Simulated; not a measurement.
Computed with an electronic-structure code, DFT PBE, scalar-relativistic, plane waves, PAW. All cells share a 420 eV cutoff and Γ-centred k meshes spaced about 0.3 Å⁻¹ or finer (0.25 for metals, 2π included). No spin polarisation.

All energies are static (0 K, no zero-point motion).

Two relaxed structures of CsZnSbO3:

A.

```yaml
crystal:
  lattice:
    - [3.13981, 1.81277, 4.01664]
    - [-3.13981, 1.81277, 4.01664]
    - [0.00000, -3.62554, 4.01664]
  atoms:
    - { symbol: Cs, position: [0.31408, 0.31408, 0.31408] }
    - { symbol: Zn, position: [0.88586, 0.88586, 0.88586] }
    - { symbol: Sb, position: [0.63617, 0.63617, 0.63617] }
    - { symbol: O, position: [0.71294, 0.71294, 0.24178] }
    - { symbol: O, position: [0.71294, 0.24178, 0.71294] }
    - { symbol: O, position: [0.24178, 0.71294, 0.71294] }
```

B.

```yaml
crystal:
  lattice:
    - [5.82664, 0.00000, 0.00000]
    - [0.00000, 3.39129, 0.00000]
    - [-2.62983, 0.00000, 6.60822]
  atoms:
    - { symbol: Cs, position: [0.37814, 0.50000, 0.31151] }
    - { symbol: Zn, position: [0.05150, 0.00000, 0.65305] }
    - { symbol: Sb, position: [0.63849, 0.00000, 0.88266] }
    - { symbol: O, position: [0.19682, 0.50000, 0.64130] }
    - { symbol: O, position: [0.84965, 0.50000, 0.00920] }
    - { symbol: O, position: [0.71008, 0.00000, 0.63759] }
```

Question: Which form is favoured at zero pressure, and by what margin per atom?

Answer: A is lower, by 104 meV/atom. A has space group R3m (No. 160), 22.9 Å³/atom and a gap of 1.93 eV on its mesh; B has space group Pm (No. 6), 21.8 Å³/atom and a gap of 1.84 eV. Counting O atoms around Cs, Sb and Zn (those within 1.25 times the shortest such distance or 1.15 times the sum of covalent radii), A has Cs 9, Zn 3, Sb 3 and B has Cs 4, Zn 3, Sb 3. The lower one is the more open, so pressure narrows the difference. In A, Cs has 9 O at 3.33–3.38 Å, 3 Sb at 3.63 Å, 3 Zn at 3.80 Å and 1 Sb at 3.88 Å; around Zn lie 3 O at 1.92 Å, 1 Sb at 3.01 Å, 3 Sb at 3.76 Å and 3 Cs at 3.80 Å; Sb has 3 O at 1.96 Å, 1 Zn at 3.01 Å, 3 O at 3.60 Å, 3 Cs at 3.63 Å, 3 Zn at 3.76 Å and 1 Cs at 3.88 Å; around O lie 1 Zn at 1.92 Å, 1 Sb at 1.96 Å, 2 O at 2.96 Å, 2 O at 3.32 Å and 3 Cs at 3.33–3.38 Å. In B, Cs has 4 O at 2.91–3.03 Å, 2 Cs at 3.39 Å, 4 Zn at 3.98–4.14 Å, 1 O at 4.07 Å and 4 Sb at 4.14–4.23 Å; Zn has 3 O at 1.91–1.95 Å, 2 Sb at 3.20–3.37 Å, 2 Zn at 3.39 Å, 2 O at 3.59 Å, 3 O at 3.88–3.91 Å and 4 Cs at 3.98–4.14 Å; Sb has 1 O at 1.94 Å, 2 O at 2.09 Å, 2 O at 3.03 Å, 2 Zn at 3.20–3.37 Å, 2 Sb at 3.39 Å, 2 O at 3.91 Å and 4 Cs at 4.14–4.23 Å; O on its first site is surrounded by 2 Zn at 1.91 Å and 1 Cs at 2.91 Å; 2 more sites not described. Both come from trial cells of a structure search, whose lowest cell (P1, 28.1 Å³/atom) lies 62 meV/atom below the lower of the two.

These runs have no spin–orbit coupling, which can matter for Sb. Kohn–Sham gaps at this level usually fall short of measured ones. The missing spin–orbit coupling can work the other way here. With atoms moved at random, A came back. B had no clear such test and can be a saddle point. Some candidate types were left out of the draw beforehand, so a known form may be missing.

Time and hardware: 3 of the runs behind this (PBE cell relaxation; inputs of 6 atoms) needed 1.7 to 4.9 min of wall time each, on 1 to 4 threads of Arm Neoverse V2. Launch command of the longest: `dft run input.yaml --threads 1 --pin off --max-ram 2560MiB --backend cpu --events-out ev --progress --plain --runs-dir out`. The hosts were shared with other jobs. The program was a development build.
